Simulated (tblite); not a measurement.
# GFN1-xTB (tblite) on GeSe: a test of settings

Aim: start from a run with usual settings and see what each changed setting does to the results.

Program: tblite 0.8.0. Level of theory: GFN1-xTB (tblite), atoms fixed, no spin polarisation. These are calculated values, not measurements.

## Step 1: The system as given

The structure is cubic, space group Fm-3m (No. 225). The conventional cell has a = 5.622 Å, b = 5.622 Å, c = 5.622 Å, α = 90.00°, β = 90.00°, γ = 90.00°. Ge (site symmetry m-3m) has 6 Se at 2.81 Å as nearest neighbours. Se (site symmetry m-3m) is surrounded by 6 Ge at 2.81 Å.

As a file:

```
CELL_PARAMETERS angstrom
0.00000 2.81089 2.81089
2.81089 0.00000 2.81089
2.81089 2.81089 0.00000
ATOMIC_POSITIONS crystal
Ge 0.00000 0.00000 0.00000
Se 0.50000 0.50000 0.50000
```

The structure type (rocksalt) is imposed and need not be the compound's stable one.

## Step 2: The reference run

run.py

```python
import json
from ase import Atoms
from ase.build import make_supercell
from ase.units import Bohr, GPa, Hartree
from tblite.interface import Calculator

atoms = Atoms(['Ge', 'Se'],
              cell=[[0.0, 2.81089056, 2.81089056], [2.81089056, 0.0, 2.81089056], [2.81089056, 2.81089056, 0.0]],
              scaled_positions=[[0.0, 0.0, 0.0], [0.5, 0.5, 0.5]],
              pbc=True)
cluster = make_supercell(atoms, [[-2, 2, 2], [2, -2, 2], [2, 2, -2]])
calc = Calculator('GFN1-xTB', cluster.numbers, cluster.positions / Bohr, lattice=cluster.cell[:] / Bohr, periodic=cluster.pbc)
calc.set('temperature', 0.02 / Hartree)
calc.set('max-iter', 150)
res = calc.singlepoint()
levels = res.get('orbital-energies') * Hartree
nv = round(res.get('orbital-occupations').sum() / 2)
cells = len(cluster) // len(atoms)
out = {'energy_per_cell': res.get('energy') * Hartree / cells, 'homo': levels[nv - 1], 'lumo': levels[nv],
       'stress': (-res.get('virial') * Hartree / cluster.get_volume() / GPa).tolist(), 'charges': res.get('charges')[:len(atoms)].tolist(), 'electrons': 2 * nv / cells}
json.dump(out, open('results.json', 'w'))
for key, value in out.items():
    print(key, value)
```

Launch:

```bash
$ python run.py
```

Log:

```text
------------------------------------------------------------
  cycle        total energy    energy error   density error
------------------------------------------------------------
      1     -160.1415435288  -1.5963414E+02   2.1232752E-01
      2     -157.4706800059   2.6708635E+00   4.0705547E-01
      3     -160.9674259728  -3.4967460E+00   6.2049878E-02
      4     -160.9532886991   1.4137274E-02   2.5185310E-02
      5     -160.9756973799  -2.2408681E-02   7.8875869E-03
      6     -160.9694355947   6.2617852E-03   7.7454542E-03
      7     -160.9774477277  -8.0121330E-03   4.3681886E-04
      8     -160.9774511488  -3.4211337E-06   1.2158520E-04
      9     -160.9774512469  -9.8079170E-08   5.5569653E-05
     10     -160.9774513315  -8.4657984E-08   2.5867362E-05
     11     -160.9774513791  -4.7535622E-08   9.0946997E-06
------------------------------------------------------------

 total:                                   4.627 sec
energy_per_cell -136.88811158422186
homo -8.176691013958669
lumo -7.8024521404366745
stress [[-4.773185269908654, -1.2139939248506725e-12, 1.3691081358512115e-13], [-1.214000904424616e-12, -4.7731852699054365, 1.3343050081300313e-13], [1.3694814642370848e-13, 1.3349415685855628e-13, -4.773185269906407]]
charges [0.052035735628546353, -0.052027749247721355]
electrons 10.0
```

Run time: 5.2 s. Hardware: 1 thread of Arm Neoverse V2, shared host; peak memory 0.14 GiB.

Gap 0.37 eV; pressure -4.8 GPa. The 64 atoms of the cluster fold only a few k-points onto the zone centre, so gap and energy may not be converged in the cluster's size.

## Step 3: Change: mixer-damping = 0.7

Edit run.py of step 2 so:

```diff
@@ -14,2 +14,3 @@
 calc.set('max-iter', 150)
+calc.set('mixer-damping', 0.7)
 res = calc.singlepoint()
```

Launch:

```bash
$ python run.py
```

Log:

```text
------------------------------------------------------------
  cycle        total energy    energy error   density error
------------------------------------------------------------
      1     -160.1415435288  -1.5963414E+02   2.1232752E-01
      2     -138.2533220731   2.1888221E+01   1.0213010E+00
      3     -160.9058029732  -2.2652481E+01   6.4894956E-02
      4     -160.7569740574   1.4882892E-01   6.7265395E-02
      5     -160.9758766285  -2.1890257E-01   4.6976030E-03
      6     -160.9051915983   7.0685030E-02   2.2616490E-02
      7     -160.9774066477  -7.2215049E-02   1.4933360E-03
      8     -160.9774431764  -3.6528737E-05   5.3862004E-04
      9     -160.9774464886  -3.3121385E-06   4.5279630E-04
     10     -160.9774511622  -4.6736393E-06   8.2775259E-05
     11     -160.9774513631  -2.0084988E-07   1.7519451E-05
------------------------------------------------------------

 total:                                   4.615 sec
energy_per_cell -136.88811157059826
homo -8.17677678232092
lumo -7.802533866699823
stress [[-4.773632587563402, 1.266166811995996e-12, -9.257464524448455e-13], [1.2661492115426331e-12, -4.773632587563146, 7.164350777566148e-13], [-9.256825154448147e-13, 7.163075164229407e-13, -4.773632587569047]]
charges [0.05205706856462988, -0.05200467176970146]
electrons 10.0
```

Run time: 5.2 s. Hardware: 1 thread of Arm Neoverse V2, shared host; peak memory 0.14 GiB.

Against the reference run the gap moves by 0.00 eV and the energy by 0.0 meV/atom.

## Step 4: Change: temperature = 0.001

Edit run.py of step 3 so:

```diff
@@ -12,5 +12,4 @@
 calc = Calculator('GFN1-xTB', cluster.numbers, cluster.positions / Bohr, lattice=cluster.cell[:] / Bohr, periodic=cluster.pbc)
-calc.set('temperature', 0.02 / Hartree)
+calc.set('temperature', 0.001 / Hartree)
 calc.set('max-iter', 150)
-calc.set('mixer-damping', 0.7)
 res = calc.singlepoint()
```

Launch:

```bash
$ python run.py
```

Log:

```text
------------------------------------------------------------
  cycle        total energy    energy error   density error
------------------------------------------------------------
      1     -160.1415969122  -1.5963419E+02   2.1232447E-01
      2     -157.9593616068   2.1822353E+00   3.8033993E-01
      3     -160.9731399000  -3.0137783E+00   5.9513422E-02
      4     -160.9613871917   1.1752708E-02   1.9789814E-02
      5     -160.9765595196  -1.5172328E-02   4.2941918E-03
      6     -160.9705415483   6.0179713E-03   7.0555757E-03
      7     -160.9774495917  -6.9080434E-03   1.4054131E-04
      8     -160.9774498274  -2.3573523E-07   8.1250538E-05
      9     -160.9774497097   1.1770140E-07   5.7761192E-05
     10     -160.9774498968  -1.8714834E-07   1.8032667E-05
------------------------------------------------------------

 total:                                   4.479 sec
energy_per_cell -136.8881103237926
homo -8.176744625062645
lumo -7.802502803622279
stress [[-4.7731973813429, -3.379924863789548e-12, 3.399610624243502e-12], [-3.3799956725607006e-12, -4.773197381347213, -3.135891007725491e-12], [3.399647853152358e-12, -3.1361250636380824e-12, -4.773197381350752]]
charges [0.05203769572190531, -0.052015969950404056]
electrons 10.0
```

Run time: 5 s. Hardware: 1 thread of Arm Neoverse V2, shared host; peak memory 0.14 GiB.

Against the reference run the gap moves by 0.00 eV and the energy by 0.0 meV/atom.

## Step 5: Change: method = IPEA1-xTB

Edit run.py of step 4 so:

```diff
@@ -11,4 +11,4 @@
 cluster = make_supercell(atoms, [[-2, 2, 2], [2, -2, 2], [2, 2, -2]])
-calc = Calculator('GFN1-xTB', cluster.numbers, cluster.positions / Bohr, lattice=cluster.cell[:] / Bohr, periodic=cluster.pbc)
-calc.set('temperature', 0.001 / Hartree)
+calc = Calculator('IPEA1-xTB', cluster.numbers, cluster.positions / Bohr, lattice=cluster.cell[:] / Bohr, periodic=cluster.pbc)
+calc.set('temperature', 0.02 / Hartree)
 calc.set('max-iter', 150)
```

Launch:

```bash
$ python run.py
```

Log:

```text
------------------------------------------------------------
  cycle        total energy    energy error   density error
------------------------------------------------------------
      1     -183.3432654696  -1.8285593E+02   4.1963506E-01
      2     -184.2106700897  -8.6740462E-01   3.6028730E-01
      3     -185.9773000058  -1.7666299E+00   1.4856473E-01
      4     -185.9883553026  -1.1055297E-02   1.1515137E-01
      5     -185.9771017143   1.1253588E-02   1.2969195E-01
      6     -186.0210721546  -4.3970440E-02   4.1088918E-02
      7     -186.0245073764  -3.4352218E-03   2.4185177E-02
      8     -186.0260416554  -1.5342790E-03   1.2753217E-03
      9     -186.0260480514  -6.3960235E-06   1.1069522E-03
     10     -186.0260514444  -3.3930020E-06   1.4451481E-04
     11     -186.0260515007  -5.6305453E-08   3.4248853E-05
     12     -186.0260515040  -3.3106176E-09   1.5773258E-06
------------------------------------------------------------

 total:                                   4.511 sec
energy_per_cell -158.18833431451492
homo -7.234222684525728
lumo -7.207193059110854
stress [[-11.497538049896159, 7.913434909692073e-12, -1.2426180021816615e-11], [7.913353297072516e-12, -11.497538049886163, -8.692692056198344e-11], [-1.2426105507446385e-11, -8.692695149968531e-11, -11.497538049933661]]
charges [0.056438258495920324, -0.056440537959403535]
electrons 10.0
```

Run time: 5.1 s. Hardware: 1 thread of Arm Neoverse V2, shared host; peak memory 0.14 GiB.

Totals of another method or basis aren't compared here.

## Step 6: Change: max-iter = 5

Edit run.py of step 5 so:

```diff
@@ -11,5 +11,5 @@
 cluster = make_supercell(atoms, [[-2, 2, 2], [2, -2, 2], [2, 2, -2]])
-calc = Calculator('IPEA1-xTB', cluster.numbers, cluster.positions / Bohr, lattice=cluster.cell[:] / Bohr, periodic=cluster.pbc)
+calc = Calculator('GFN1-xTB', cluster.numbers, cluster.positions / Bohr, lattice=cluster.cell[:] / Bohr, periodic=cluster.pbc)
 calc.set('temperature', 0.02 / Hartree)
-calc.set('max-iter', 150)
+calc.set('max-iter', 5)
 res = calc.singlepoint()
```

Launch:

```bash
$ python run.py
```

Log:

```text
[... start of the log left out ...]
------------------------------------------------------------
  cycle        total energy    energy error   density error
------------------------------------------------------------
      1     -160.1415435288  -1.5963414E+02   2.1232752E-01
      2     -157.4706800059   2.6708635E+00   4.0705547E-01
      3     -160.9674259728  -3.4967460E+00   6.2049878E-02
      4     -160.9532886991   1.4137274E-02   2.5185310E-02
      5     -160.9756973799  -2.2408681E-02   7.8875869E-03
------------------------------------------------------------

 total:                                   3.991 sec
tblite.exceptions.TBLiteRuntimeError: SCF not converged in 5 cycles
```

Wall time 4.5 s (1 thread of Arm Neoverse V2, shared host); peak memory 0.14 GiB.

The run did not converge.

## Step 7: Change: cluster = 1x1x1

Edit run.py of step 6 so:

```diff
@@ -10,6 +10,6 @@
               pbc=True)
-cluster = make_supercell(atoms, [[-2, 2, 2], [2, -2, 2], [2, 2, -2]])
+cluster = make_supercell(atoms, [[-1, 1, 1], [1, -1, 1], [1, 1, -1]])
 calc = Calculator('GFN1-xTB', cluster.numbers, cluster.positions / Bohr, lattice=cluster.cell[:] / Bohr, periodic=cluster.pbc)
 calc.set('temperature', 0.02 / Hartree)
-calc.set('max-iter', 5)
+calc.set('max-iter', 150)
 res = calc.singlepoint()
```

Launch:

```bash
$ python run.py
```

Log:

```text
------------------------------------------------------------
  cycle        total energy    energy error   density error
------------------------------------------------------------
      1     -20.85205909600  -2.0788633E+01   4.3111665E-02
      2     -20.84820504269   3.8540533E-03   5.3492870E-02
      3     -20.85588333437  -7.6782917E-03   6.6837109E-03
      4     -20.85592969482  -4.6360448E-05   2.6073721E-03
      5     -20.85594079309  -1.1098272E-05   2.8275822E-04
      6     -20.85594091114  -1.1805449E-07   2.7897534E-06
------------------------------------------------------------

 total:                                   0.464 sec
energy_per_cell -141.87976475863306
homo -10.548758543023883
lumo -3.9061195560530546
stress [[-25.28151143466104, 2.3223389788997327e-13, 4.1676104771106896e-14], [2.3224345632384425e-13, -25.281511434657478, 3.4183602462993994e-13], [4.159573058232568e-14, 3.4183496619144657e-13, -25.281511434659613]]
charges [0.007745751580594963, -0.007745751573447252]
electrons 10.0
```

Wall time 1 s (1 thread of Arm Neoverse V2, shared host); peak memory 0.096 GiB.

Against the reference run the gap moves by +6.27 eV and the energy by -2495.8 meV/atom. One cell at the zone centre alone can't describe the crystal.

## Step 8: Results

| change | ends | gap (eV) | energy (meV/atom) | pressure (GPa) | time |
| --- | --- | --- | --- | --- | --- |
| none | converged | 0.37 | 0 | -4.8 | 5.2 s |
| mixer-damping = 0.7 | converged | 0.00 | 0.0 | 0.0 | 5.2 s |
| temperature = 0.001 | converged | 0.00 | 0.0 | 0.0 | 5 s |
| method = IPEA1-xTB | converged | -0.35 | – | -6.7 | 5.1 s |
| max-iter = 5 | not converged | – | – | – | 4.5 s |
| cluster = 1x1x1 | converged | +6.27 | -2495.8 | -20.5 | 1 s |

The first row holds values, the others changes from it. Keys are the program's: temperature in eV (tblite) or K (CP2K), cutoffs in Ry, CUTOFP in Å. Among the numerical settings, cluster = 1x1x1 moves the energy most (-2495.8 meV/atom). 1 of the 5 changes gave no result. The changed runs test settings; they are no properties of the crystal.
